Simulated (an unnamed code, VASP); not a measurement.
**B (linear B chain): VASP beside the unnamed code**

Aim: how closely do two programs agree when they are given the same cell, functional and k mesh? The cell is taken from a series of runs on this material, whose earlier steps may have relaxed, scaled, displaced or heated it; both programs get it as it stands.

Calculated with the unnamed code; plane waves, with VASP 6.6.1 beside it; PBE.

## 1. The starting structure

The cell holds 1 atom: 1 B. Its edges and angles: a = 7.500 Å, b = 7.500 Å, c = 1.363 Å, α = 90.0°, β = 90.0°, γ = 90.0°. Vacuum lies along a and b. The structure's axis is c.

Coordinates:

```cif
data_structure
_symmetry_space_group_name_H-M 'P 1'
_symmetry_Int_Tables_number 1
_cell_length_a 7.5000
_cell_length_b 7.5000
_cell_length_c 1.3632
_cell_angle_alpha 90.000
_cell_angle_beta 90.000
_cell_angle_gamma 90.000
_cell_volume 76.68
loop_
_atom_site_label
_atom_site_type_symbol
_atom_site_fract_x
_atom_site_fract_y
_atom_site_fract_z
_atom_site_occupancy
B1 B 0.50000 0.50000 0.00000 1
```

## 2. VASP: single point, PBE, pair 1

A single point takes one fixed geometry, so differences don't come from the geometry; what else differs is listed under the comparison.

Lines of VASP's logs that name or quote its potential files are left out.

File INCAR:

```
SYSTEM = B
PREC = Accurate
ENCUT = 500
EDIFF = 1E-06
NELM = 200
ISMEAR = -1
SIGMA = 0.05
LREAL = .FALSE.
ALGO = Normal
GGA = PE
NBANDS = 8
ISPIN = 2
MAGMOM = 0
LORBIT = 11
LWAVE = .FALSE.
LCHARG = .FALSE.
ISIF = 2
LASPH = .TRUE.
GGA_COMPAT = .FALSE.
```

File POSCAR:

```
B
1.0
    7.5000000000      0.0000000000      0.0000000000
    0.0000000000      7.5000000000      0.0000000000
    0.0000000000      0.0000000000      1.3631618403
B
1
Direct
    0.5000000000      0.5000000000      0.0000000000
```

File KPOINTS:

```
Automatic mesh
0
Gamma
1 1 59
0 0 0
```

Potentials, in the order of the species: B (PBE family, release 64).

Started as:

```console
> mpirun -np 1 vasp_std
```

Numbers of over 12 decimals in the logs are rounded to 6 here.

The program printed:

```text
[banner, memory and clock lines left out]
running    1 mpi-ranks, on    1 nodes
 distrk:  each k-point on    1 cores,    1 groups
 distr:  one band on    1 cores,    1 groups

 POSCAR found type information on POSCAR B
 POSCAR found :  1 types and       1 ions
 LDA part: xc-table for (Slater+PW92), standard interpolation
 POSCAR, INCAR and KPOINTS ok, starting setup
 FFT: planning ... GRIDC
 FFT: planning ... GRID_SOFT
 FFT: planning ... GRID
 WAVECAR not read
 entering main loop
       N       E                     dE             d eps       ncg     rms          rms(c)
DAV:   1     0.761019274530E+01    0.76102E+01   -0.12433E+03  1000   0.212E+02
DAV:   2    -0.553198359325E+01   -0.13142E+02   -0.11015E+02  1216   0.448E+01
DAV:   3    -0.586393496135E+01   -0.33195E+00   -0.30664E+00  1352   0.885E+00
DAV:   4    -0.586572496463E+01   -0.17900E-02   -0.17848E-02  1528   0.577E-01
DAV:   5    -0.586572541749E+01   -0.45286E-06   -0.45290E-06  1336   0.102E-02    0.596E+00
DAV:   6    -0.475886434114E+01    0.11069E+01   -0.11405E+00  1056   0.422E+00    0.319E+00
DAV:   7    -0.433968099631E+01    0.41918E+00   -0.15441E+00  1152   0.460E+00    0.579E-01
DAV:   8    -0.434019062660E+01   -0.50963E-03   -0.19005E-02  1136   0.822E-01    0.169E-01
DAV:   9    -0.433754975602E+01    0.26409E-02   -0.73403E-03  1496   0.281E-01    0.805E-02
DAV:  10    -0.433960363258E+01   -0.20539E-02   -0.32465E-03   960   0.169E-01    0.431E-02
DAV:  11    -0.433995916125E+01   -0.35553E-03   -0.27189E-04  1128   0.678E-02    0.156E-02
DAV:  12    -0.434032647481E+01   -0.36731E-03   -0.28993E-05  1200   0.274E-02    0.115E-02
DAV:  13    -0.434050010689E+01   -0.17363E-03   -0.10368E-05  1152   0.142E-02    0.303E-03
DAV:  14    -0.434057682723E+01   -0.76720E-04   -0.69092E-06  1120   0.102E-02    0.234E-03
DAV:  15    -0.434059286177E+01   -0.16035E-04   -0.17101E-06  1112   0.541E-03    0.569E-04
DAV:  16    -0.434059381219E+01   -0.95043E-06   -0.12349E-07  1160   0.155E-03
   1 F= -.43405938E+01 E0= -.43391112E+01  d E =-.296517E-02  mag=     0.0000
```

Hardware: 1 MPI rank of Intel Xeon Platinum 8488C (Sapphire Rapids), shared host.

From OUTCAR (step 2):

```text
ion  position               nearest neighbor table
   1  0.500  0.500  0.000-

  LATTYP: Found a simple tetragonal cell.
 ALAT       =     7.5000000000
 C/A-ratio  =     0.1817549120

 Subroutine GETGRP returns: Found 16 space group operations
 (whereof 16 operations were pure point group operations)

The static configuration has the point symmetry D_4h.

 Found     30 irreducible k-points:

   k-points           NKPTS =     30   k-points in BZ     NKDIM =     30   number of bands    NBANDS=      8

   dimension x,y,z NGX =    56 NGY =   56 NGZ =   10
   dimension x,y,z NGXF=   112 NGYF=  112 NGZF=   20

   ENCUT  =  500.0 eV  36.75 Ry    6.06 a.u.  13.67 13.67  2.49*2*pi/ulx,y,z

   NELECT =       3.0000    total number of electrons

 k-points in reciprocal lattice and weights: Automatic mesh
   0.00000000  0.00000000  0.00000000       0.017
   0.00000000  0.00000000  0.01694915       0.034
   0.00000000  0.00000000  0.03389831       0.034
   0.00000000  0.00000000  0.05084746       0.034
   0.00000000  0.00000000  0.06779661       0.034
   0.00000000  0.00000000  0.08474576       0.034
   0.00000000  0.00000000  0.10169492       0.034
   0.00000000  0.00000000  0.11864407       0.034
   0.00000000  0.00000000  0.13559322       0.034
[...]
0.00000000  0.00000000  0.47457627       0.034
   0.00000000  0.00000000  0.49152542       0.034

 average (electrostatic) potential at core
       1 -35.2283

 E-fermi :  -5.1567

 spin component 1
 k-point     1 :       0.0000    0.0000    0.0000
  band No.  band energies     occupation
      1     -13.2267      1.00000
      2      -6.3612      1.00000
      3      -6.3612      1.00000
      4      -0.0048      0.00000
      5       1.8413      0.00000
      6       2.7844      0.00000
      7       2.7844      0.00000
      8       3.8351      0.00000

 k-point     2 :       0.0000    0.0000    0.0169
  band No.  band energies     occupation
      1     -13.2131      1.00000
      2      -6.3385      1.00000
      3      -6.3385      1.00000
      4       0.0174      0.00000
      5       1.8646      0.00000
      6       2.8075      0.00000
      7       2.8075      0.00000
      8       3.8569      0.00000

 k-point     3 :       0.0000    0.0000    0.0339
  band No.  band energies     occupation
      1     -13.1725      1.00000
      2      -6.2705      1.00000
      3      -6.2705      1.00000
      4       0.0839      0.00000
      5       1.9344      0.00000
      6       2.8769      0.00000
      7       2.8769      0.00000
      8       3.9221      0.00000

 k-point     4 :       0.0000    0.0000    0.0508
  band No.  band energies     occupation
      1     -13.1050      1.00000
      2      -6.1571      1.00000
      3      -6.1571      1.00000
      4       0.1947      0.00000
      5       2.0506      0.00000
      6       2.9926      0.00000
      7       2.9926      0.00000
      8       4.0308      0.00000

 k-point     5 :       0.0000    0.0000    0.0678
  band No.  band energies     occupation
      1     -13.0111      1.00000
      2      -5.9984      1.00000
      3      -5.9984      1.00000
      4       0.3497      0.00000
      5       2.2134      0.00000
      6       3.1545      0.00000
      7       3.1545      0.00000
      8       4.1826      0.00000

 k-point     6 :       0.0000    0.0000    0.0847
  band No.  band energies     occupation
      1     -12.8912      1.00000
      2      -5.7944      1.00000
      3      -5.7944      1.00000
      4       0.5487      0.00000
      5       2.4227      0.00000
      6       3.3627      0.00000
      7       3.3627      0.00000
      8       4.3774      0.00000

  Total        0.0199532      0.0199532     11.5669179      0.0000000     -0.0000000     -0.0000000
  in kB        0.4169205      0.4169205    241.6897805      0.0000000     -0.0000000     -0.0000000
  external PRESSURE =      80.8412072 kB  Pullay stress =       0.0000000 kB

  energy-cutoff  :      500.00
  volume of cell :       76.68
      direct lattice vectors                 reciprocal lattice vectors
     7.500000000  0.000000000  0.000000000     0.133333333  0.000000000  0.000000000
     0.000000000  7.500000000  0.000000000     0.000000000  0.133333333  0.000000000
     0.000000000  0.000000000  1.363161840     0.000000000  0.000000000  0.733588610

 POSITION                                       TOTAL-FORCE (eV/Angst)
 -----------------------------------------------------------------------------------
      3.75000      3.75000      0.00000         0.000000      0.000000      0.000000
 -----------------------------------------------------------------------------------
    total drift:                                0.000000      0.000000     -0.000000

  FREE ENERGIE OF THE ION-ELECTRON SYSTEM (eV)
  ---------------------------------------------------
  free  energy   TOTEN  =        -4.3405938122 eV

  energy  without entropy=       -4.3376286384  energy(sigma->0) =       -4.33911123

 total charge
# of ion       s       p       d       tot
------------------------------------------
    1        0.928   1.428   0.000   2.356

 magnetization (x)
# of ion       s       p       d       tot
------------------------------------------
    1        0.000   0.000   0.000   0.000

[... 6 further parts left out ...]
```

This run allows spin, but its moments start at zero, where symmetry between the spins tends to hold them. Its electron count is odd, so without a moment it is a metal by construction.

## 3. The unnamed code: single point, PBE, pair 1

The unnamed code runs on its default PAW (the set named soft_2) files.

The same cell, functional, mesh and smearing now go to the unnamed code, which takes its cutoff from its data sets.

File input.yaml:

```yaml
crystal:
  lattice:
    - [7.5, 0.0, 0.0]
    - [0.0, 7.5, 0.0]
    - [0.0, 0.0, 1.3631618403]
  atoms:
    - { symbol: B, position: [0.5, 0.5, 0.0], spin: 0.3 }
magnetization:
  spin_polarized: true
kpoints:
  mp_grid: { grid: [1, 1, 59] }
scf:
  occupations: { method: fermi_dirac, width: 0.05 }
hamiltonian:
  xc: pbe
output:
  transmission:
    e_range: [-2, 2]
    de: 0.035
    kmesh: [1, 1]
    reduced_basis: true
    leads: [[0, 0]]
  stress: true
```

Started as:

```console
> dft run input.yaml --threads 4 --pin off --max-ram 8192MiB --backend cpu --events-out ev --progress --plain --runs-dir out
```

The program printed:

```text
Engine: dft, aarch64-unknown-linux-gnu
Pseudopotentials: kind: paw
Pseudopotential: B, paw, valence charge 3, recommended cutoff 420 eV (normal), B.paw
Functional definition: PBE
  parameter kappa = 0.804
  parameter beta = 0.066725
  exchange = pbe_x(kappa = kappa, mu = beta*pi^2/3)
  correlation = pbe_c(beta = beta)
Crystal: 1 atoms, lattice volume = 76.678 Å³
Basis set: ecut = 420 eV, 1517 PW (Γ)
Bands: 6, of which v1, the nominal top of the filled ones, is band 2 counted from 1 (1 counted from 0)
Symmetry: 16 space group operations
Space group: P4/mmm (ITA 123), of the structure as read, at distance tolerance 4.2e-5 Å
Magnetic group: BNS 123.339 (UNI 999), of the structure as read, at distance tolerance 4.2e-5 Å
k-points: 30 of 59
Non-local potential: B, projectors of the file, l = 0: 2, l = 1: 2, l = 2: 1
PAW form: soft (Blöchl's): semilocal exchange-correlation on the pseudo side does not see the compensation charge
PAW one-centre angular grid: B, 110 points (default); XC on 64 Gauss nodes
Initial density: superposition of atomic densities (neutral atoms: chi_scale 0, normalization atom)
Starting moments: Σ|m| = 0.3 μB on 1 of 1 site
Initial wavefunctions: pseudopotential atomic-orbital guess
Functional: x = pbe(κ = 0.804, μ = 0.219515), c = pbe(β = 0.066725)
SCF iter   1: F=—  HF=-155.026589 eV  |F-HF|=—  |Δ(HF+E_count)|=         —  Δρ=3.46e-2 (↑2.97e-2 ↓3.46e-2)  dr2=3.27e0  dr2_m=1.20e-2  M=0.101 μB ∫|m|=0.101 μB  β_m=0.30  ethr=3.10e-3  ⟨swp⟩=5.7  Hψ=3440  notcnv=0
preconditioner: auto → LDOS  [metal: Δε(μ)=0.113 eV  Ē_g=17.248 eV  σ=0.050 eV  W_gap=0.48  n_scr=8 (ndim 8)  ℏωp=7.3 eV  f_vac=0.588  D(μ)=0.51/eV (n_scr^D=4)]
spin=Collinear: LDOS preconditioning applied to the charge; magnetization (m = ρ↑ − ρ↓) channel mixes plain (no charge-response kernel on spin).
SCF iter   2: F=—  HF=-154.255802 eV  |F-HF|=—  |Δ(HF+E_count)|=   7.71e-1  Δρ=2.32e-2 (↑1.90e-2 ↓2.32e-2)  dr2=1.59e0  dr2_m=7.64e-3  M=0.078 μB ∫|m|=0.078 μB  β_m=0.30  ethr=3.10e-3  ⟨swp⟩=2.5  Hψ=1163  notcnv=0  defer=37
preconditioner: auto → none  [insulator: Δε(μ)=0.262 eV  Ē_g=16.451 eV  σ=0.050 eV  W_gap=0.54  n_scr=8 (ndim 8)  ℏωp=7.3 eV  f_vac=0.596  D(μ)=0.64/eV (n_scr^D=8)  ε∞_Penn≈1.2]
SCF iter   3: F=—  HF=-153.476583 eV  |F-HF|=—  |Δ(HF+E_count)|=   7.79e-1  Δρ=6.06e-3 (↑6.06e-3 ↓5.67e-3)  dr2=3.60e-2  dr2_m=5.14e-3  M=0.052 μB ∫|m|=0.053 μB  β_m=0.30  ethr=3.10e-3  ⟨swp⟩=4.2  Hψ=995  notcnv=0  defer=37
SCF iter   4: F=—  HF=-153.533017 eV  |F-HF|=—  |Δ(HF+E_count)|=   5.64e-2  Δρ=3.29e-3 (↑1.98e-3 ↓3.29e-3)  dr2=1.03e-2  dr2_m=3.29e-3  M=0.036 μB ∫|m|=0.036 μB  β_m=0.30  ethr=1.20e-3  ⟨swp⟩=2.8  Hψ=786  notcnv=0  defer=37
SCF iter   5: F=—  HF=-153.544967 eV  |F-HF|=—  |Δ(HF+E_count)|=   1.20e-2  Δρ=1.78e-3 (↑1.78e-3 ↓1.64e-3)  dr2=9.32e-5  dr2_m=2.02e-3  M=0.026 μB ∫|m|=0.026 μB  β_m=0.30  ethr=3.44e-4  ⟨swp⟩=3.1  Hψ=708  notcnv=0  defer=37
SCF iter   6: F=—  HF=-153.546291 eV  |F-HF|=—  |Δ(HF+E_count)|=   1.32e-3  Δρ=1.31e-3 (↑1.31e-3 ↓1.30e-3)  dr2=2.06e-5  dr2_m=1.18e-3  M=0.020 μB ∫|m|=0.021 μB  β_m=0.30  ethr=3.11e-6  ⟨swp⟩=2.6  Hψ=571  notcnv=0  defer=37
SCF iter   7: F=—  HF=-153.547169 eV  |F-HF|=—  |Δ(HF+E_count)|=   8.78e-4  Δρ=9.87e-4 (↑9.87e-4 ↓9.85e-4)  dr2=7.90e-8  dr2_m=6.83e-4  M=0.016 μB ∫|m|=0.017 μB  β_m=0.30  ethr=3.33e-9  ⟨swp⟩=7.3  Hψ=3089  notcnv=0
Mixer restart at iter 7: flushing history
spin-set hold released at iteration 7 (site moments contracting): the magnetisation degrees of freedom join the quasi-Newton model from the next iteration; the mixer history was flushed
SCF iter   8: F=—  HF=-153.547653 eV  |F-HF|=—  |Δ(HF+E_count)|=   4.84e-4  Δρ=7.52e-4 (↑7.52e-4 ↓7.50e-4)  dr2=3.39e-8  dr2_m=3.97e-4  M=0.013 μB ∫|m|=0.014 μB  β_m=0.65  ethr=2.63e-9  ⟨swp⟩=7.0  Hψ=2409  notcnv=0
SCF iter   9: F=—  HF=-153.548394 eV  |F-HF|=—  |Δ(HF+E_count)|=   7.41e-4  Δρ=7.03e-5 (↑6.95e-5 ↓7.03e-5)  dr2=3.49e-9  dr2_m=3.43e-6  M=0.002 μB ∫|m|=0.002 μB  β_m=0.82  ethr=1.13e-9  ⟨swp⟩=9.3  Hψ=2521  notcnv=0
SCF iter  10: F=—  HF=-153.548403 eV  |F-HF|=—  |Δ(HF+E_count)|=   9.34e-6  Δρ=1.96e-5 (↑1.89e-5 ↓1.96e-5)  dr2=1.22e-9  dr2_m=2.60e-7  M=0.000 μB ∫|m|=0.000 μB  β_m=0.91  ethr=1.16e-10  ⟨swp⟩=6.9  Hψ=2155  notcnv=0
SCF iter  11: F=—  HF=-153.548404 eV  |F-HF|=—  |Δ(HF+E_count)|=   6.15e-7  Δρ=8.89e-7 (↑8.89e-7 ↓2.69e-7)  dr2=1.35e-9  dr2_m=1.12e-10  M=0.000 μB ∫|m|=0.000 μB  β_m=0.86  ethr=4.06e-11  ⟨swp⟩=5.5  Hψ=1859  notcnv=0
SCF iter  12: F=—  HF=-153.548404 eV  |F-HF|=—  |Δ(HF+E_count)|=  3.68e-10  Δρ=2.18e-7 (↑9.60e-8 ↓2.18e-7)  dr2=7.22e-11  dr2_m=1.02e-11  M=0.000 μB ∫|m|=0.000 μB  β_m=0.82  ethr=4.06e-11  ⟨swp⟩=3.0  Hψ=685  notcnv=0
SCF iter  13: F=-153.548404 eV  HF=-153.548404 eV  |F-HF|=8.24e-13  |Δ(HF+E_count)|=  7.96e-13  Δρ=4.51e-8 (↑3.31e-8 ↓4.51e-8)  dr2=2.35e-12  dr2_m=7.61e-13  M=0.000 μB ∫|m|=0.000 μB  ethr=2.41e-12  ⟨swp⟩=2.0  Hψ=595  notcnv=0
SCF 1 converged in 13 iterations: F = -153.548404 eV  dr2 = 2.35e-12
  greatest PAW one-centre occupation: 0.694 electrons in one spin orbital (limit 2), on the B atom at site 0 (counted from 0), in its partial waves of l = 1
WARN: the starting moments were not kept: the SCF closed with an absolute magnetisation of 9.1e-7 μB, where they sum to 0.3 μB in size (1 site). That is at most 0.1 of that sum. Measured as dr2_m measures the in/out step, that magnetisation stands 1.9e-13 eV from none, at or under the dr2_threshold of 1.0e-7 eV: it is no larger than a step whose dr2_m would equal this threshold. The system may hold no moment; this SC [...]
transmission: 4 of 24 steps passed
transmission: 6 of 24 steps passed
[...]
transmission: 24 of 24 steps passed
SCF converged after 13 iterations
Magnetization: 0.0000 μB (1.5000 up, 1.5000 down)
Absolute magnetization: 0.0000 μB (∫|ρ↑−ρ↓|, with the PAW one-centre terms)
Spin contamination: 0.0000 ħ² per cell (⟨S²⟩ above its minimum at these occupations)
Per-site moments (μB) at R_I (Å): [(5.489645252934801e-8, 0.562304)]
Free energy (F): -153.548404 eV
Harris-Foulkes:  -153.548404 eV  (|F-HF|=8.24e-13)
Internal energy: -153.545439 eV  (E = F + TS)
E sigma→0 (E₀):  -153.546921 eV
Entropy (-TS):   -0.002965 eV (-2.965 meV/atom)
Fermi energy:    -4.861581 eV
--- Per-component energies (eV) ---
  E_band       = -25.916725
  E_kinetic    = 49.680586
  E_local      = -218.360538  (includes V_loc(G=0)·N_el)
  E_nonlocal   = 15.620315
  E_hartree    = 83.645932
  E_xc         = -31.361123
  E_vxc        = -36.832317  (∫ρ·V_xc dr)
  E_paw        = -79.260330  (= ΣΔE_a)
  E_vpaw       = -3.316652  (= ΣTr[D̂ρ^β])
  E_aug_tail   = -0.000004  (compensation charges beyond the density's cutoff)
  E_ewald      = 26.489722
  E_smearing   = -0.002965  (= −TS)
  E_closure    = -0.000000  (closes the sum)
  Σ components = -153.548404   (vs F -153.548404, Δ=0.00e0)
--- Stress (GPa, compression-positive) ---
        0.049182       0.000000       0.000000
        0.000000       0.049182       0.000000
        0.000000       0.000000      24.187578
  P = ⅓ Tr σ = 8.0953 GPa (80.953 kbar)
--- Band table (eV; the first three rows and the last of 60) ---
  k-point 0 ↑: bands = ["-12.9253", "-6.0665", "-6.0665", "0.2880", "2.1356", "3.0792"]
  k-point 1 ↑: bands = ["-12.9117", "-6.0438", "-6.0438", "0.3102", "2.1589", "3.1023"]
  k-point 2 ↑: bands = ["-12.8712", "-5.9757", "-5.9757", "0.3767", "2.2287", "3.1717"]
  k-point 29 ↓: bands = ["-7.0002", "9.5219", "10.4976", "10.4976", "17.0498", "17.0498"]
--- Transmission ---
  basis      : 497 plane waves across, 2 finite elements along
  points     : 1, standing for a mesh of 1 x 1
  filling    : by the input's occupations and mesh, since the crystals that have channels conduct as metals do. If one of these is a semiconductor, that mesh has misplaced its level
  energies   : 115 from -2.000000 to 1.990000 eV about the Fermi level, 0.035000 eV apart; the leads are filled to 0.000000 eV, and channels, transmission and decay are at -0.005000 eV
  crystal 0  : B1, at the sites [0, 0], period 1.3632 Å: whole cells are its period
    offset         : up to 0.0000 Å between an atom of the period and one for which it stands
    filled         : 27.9 meV under the level at which it is neutral
    channels       : 2.000000e0 up, 2.000000e0 down
    conductance    : 2.7549e14 S/m² at 300 K; may be off by some 0.0 % by where its bands' edges are placed, 0.0 % from the distance to neutral
```

Elapsed: 5.5 s, on 4 threads of Arm Neoverse V2, shared host.

The column dr2 measures how far the density is from self-consistency, as an energy; F and HF (Harris–Foulkes) agree once it is small.

## 4. Differences

Known differences besides the potentials themselves: the cutoff is 420 eV in the unnamed code and 500 eV in VASP. Total energies have different zeros and are not compared.

The two programs side by side:

```
      quantity  unnamed  VASP  difference
pressure (GPa)    8.10  8.08       +0.01
```

## 5. The unnamed code: single point, PBE, pair 2

A single point takes one fixed geometry, so differences don't come from the geometry; what else differs is listed under the comparison. The cell compared in this pair holds 80.16 Å³, against 76.68 Å³ for the pair before.

The cell is taken from a series of runs on this material, whose earlier steps may have relaxed, scaled, displaced or heated it; both programs get it as it stands.

input.yaml: that of step 3 with these lines changed.

```diff
@@ -4,3 +4,3 @@
     - [0.0, 7.5, 0.0]
-    - [0.0, 0.0, 1.3631618403]
+    - [0.0, 0.0, 1.4251237421]
   atoms:
@@ -10,3 +10,3 @@
 kpoints:
-  mp_grid: { grid: [1, 1, 59] }
+  mp_grid: { grid: [1, 1, 57] }
 scf:
```

The program printed:

```text
[...]
Crystal: 1 atoms, lattice volume = 80.163 Å³
Basis set: ecut = 420 eV, 1597 PW (Γ)
Bands: 6, of which v1, the nominal top of the filled ones, is band 2 counted from 1 (1 counted from 0)
Symmetry: 16 space group operations
[...]
k-points: 29 of 57
[...]
Starting moments: Σ|m| = 0.3 μB on 1 of 1 site
[...]
--- Transmission ---
  basis      : 497 plane waves across, 2 finite elements along
  points     : 1, standing for a mesh of 1 x 1
[...]
crystal 0  : B1, at the sites [0, 0], period 1.4251 Å: whole cells are its period
[...]
filled         : 13.6 meV under the level at which it is neutral
    channels       : 2.000000e0 up, 2.000000e0 down
[...]
[key lines of the parts left out:]
SCF converged after 14 iterations
Magnetization: 0.0000 μB (1.5000 up, 1.5000 down)
Free energy (F): -153.958545 eV
Fermi energy:    -4.728301 eV
P = ⅓ Tr σ = 4.7111 GPa (47.111 kbar)
```

Wall time 6 s (4 threads of Arm Neoverse V2, shared host).

(Part 1 of 2 ends here.)

[Lines on the potential files, build, host, timing and source positions are cut from VASP's logs without a mark.]

[Logs are printed without paths, hosts, clocks, repeated set-up lines and the standing remarks that a program may print on its own settings, such as how far it seeks lower states.]

[Hosts, paths, dates, database ids (printed as entryN), source tags and the programs' standing remarks are cut or masked in the printed files.]

[VASP runs that did not converge can be left out without a line of their own.]
